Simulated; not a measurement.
Computed with an electronic-structure code, DFT PBE, scalar-relativistic, plane waves, PAW. Cutoff 420 eV, Γ-centred meshes of about 0.25 Å⁻¹ or finer for metals and 0.3 Å⁻¹ for insulators (2π included), Gaussian smearing. No spin polarisation. Cell and atoms relax within the symmetry of the start, first on a coarse mesh.

One candidate of a structure search for Nb₂PdSe₅ was a random cell (Immm), with a guessed size:

```yaml
crystal:
  lattice:
    - [-2.49815, 4.21621, 4.49721]
    - [2.49815, -4.21621, 4.49721]
    - [2.49815, 4.21621, -4.49721]
  atoms:
    - { symbol: Nb, position: [0.00000, 0.00000, 0.00000] }
    - { symbol: Nb, position: [0.50000, 0.00000, 0.50000] }
    - { symbol: Pd, position: [0.50000, 0.50000, 0.00000] }
    - { symbol: Se, position: [0.59670, 0.76705, 0.82965] }
    - { symbol: Se, position: [0.06260, 0.23295, 0.82965] }
    - { symbol: Se, position: [0.40330, 0.23295, 0.17035] }
    - { symbol: Se, position: [0.93740, 0.76705, 0.17035] }
    - { symbol: Se, position: [0.00000, 0.50000, 0.50000] }
```

Problem. Where does the relaxation end?

Solution. It goes from Immm at 23.7 Å³/atom to Immm at 26.4 Å³/atom. Conventional cell: a = 5.296 Å, b = 6.263 Å, c = 12.746 Å. Around Nb on its first site lie 6 Se at 2.55–2.65 Å and 2 Nb at 3.13 Å; Nb on its second site has 4 Se at 2.53 Å, 2 Pd at 2.65 Å and 2 Nb at 3.13 Å; Pd is surrounded by 2 Nb at 2.65 Å, 2 Se at 3.13 Å and 8 Se at 3.66 Å; around Se on a site of symmetry m lie 2 Nb at 2.53–2.55 Å; 1 more site not described.

```
Nb Pd Se
1.0
    -2.64809    3.13156    6.37303
     2.64809   -3.13156    6.37303
     2.64809    3.13156   -6.37303
Nb Pd Se
2 1 5
Direct
  0.00000 0.00000 0.00000
  0.50000 0.00000 0.50000
  0.50000 0.50000 0.00000
  0.58976 0.84319 0.74657
  0.90338 0.15681 0.74657
  0.41024 0.15681 0.25343
  0.09662 0.84319 0.25343
  0.00000 0.50000 0.50000
```

Problem. How far does this end lie above the lowest Nb₂PdSe₅ cell of the search, and what is that cell?

Solution. It lies 207 meV/atom above the lowest cell, which is no proven ground state. Space group P1 (No. 1), triclinic, a = 6.556 Å, b = 6.928 Å, c = 7.136 Å, α = 90.2°, β = 91.4°, γ = 118.1°. Around Nb on its first site lie 1 Se at 2.28 Å, 3 Se at 2.52–2.57 Å and 1 Pd at 2.89 Å; around Nb on its second site lie 1 Se at 2.28 Å, 3 Se at 2.52–2.57 Å and 1 Pd at 2.93 Å; Pd is surrounded by 2 Se at 2.43 Å, 1 Se at 2.68 Å and 2 Nb at 2.89–2.93 Å; around Se on its first site lies 1 Nb at 2.28 Å; 4 more sites not described. Counting Se atoms around Nb and Pd (those within 1.25 times the shortest such distance or 1.15 times the sum of covalent radii; a plus sign parts nearer from farther groups; the shortest distance is added where it exceeds 1.18 times the sum of covalent radii; a slash parts the counts of unlike sites), the guess's end has Nb 4/6, Pd 2+8 from 3.1 Å and the lowest cell has Nb 1+3, Pd 2+1. The lowest cell has 35.7 Å³/atom and a gap of 0.62 eV on its mesh, against no gap for the guess's end.

No dispersion correction is applied, so the spacing and binding between layers, chains or molecules are poorly described (Immm, P1), and this can change margins and order among such cells. Kohn–Sham gaps at this level usually fall short of measured ones. Trial moments fell under 0.15 μB along the way in Immm; another start might hold them. The guess's end is held by its symmetry and can be a saddle point. Some types were kept out of the candidates beforehand, so the set may lack a known form.

The relaxation keeps normal Nb–Se bonds but leaves Pd almost without selenium: its nearest Se atoms, at 3.13 Å, are well beyond a Pd–Se bond, and its only close contacts are two Nb atoms at 2.65 Å. Pd sits on a site fixed by symmetry, so it cannot move towards Se. This loss of Pd–Se bonding probably accounts for much of the 207 meV/atom. The lowest cell restores Pd–Se bonds at 2.43 Å and adds a very short Nb–Se contact at 2.28 Å, which suggests π donation from a terminal Se into empty Nb d orbitals. Its gap would fit d⁰ Nb beside d¹⁰ Pd, though paired d electrons on Nb are also possible.

Neither cell resembles the known compound, a metallic chain structure with Pd in square-planar and Nb in largely prismatic selenium coordination. The open, gapped lowest cell therefore probably reflects incomplete sampling, and its gap should not be taken as a property of real Nb₂PdSe₅.

Wall time of the runs with 8 atoms in the input, where recorded: PBE single point (2 runs), 57 s each; PBE cell relaxation (3 runs), 1.8 to 9 min each. They ran on one thread of Intel Xeon Platinum 8375C (Ice Lake). Launch command: `dft run input.yaml --threads 1 --pin off --max-ram 2560MiB --backend cpu --events-out ev --progress --plain --runs-dir out`. The times give a sense of scale, and aren't a controlled comparison. The hosts were shared with other jobs. The program was a development build.
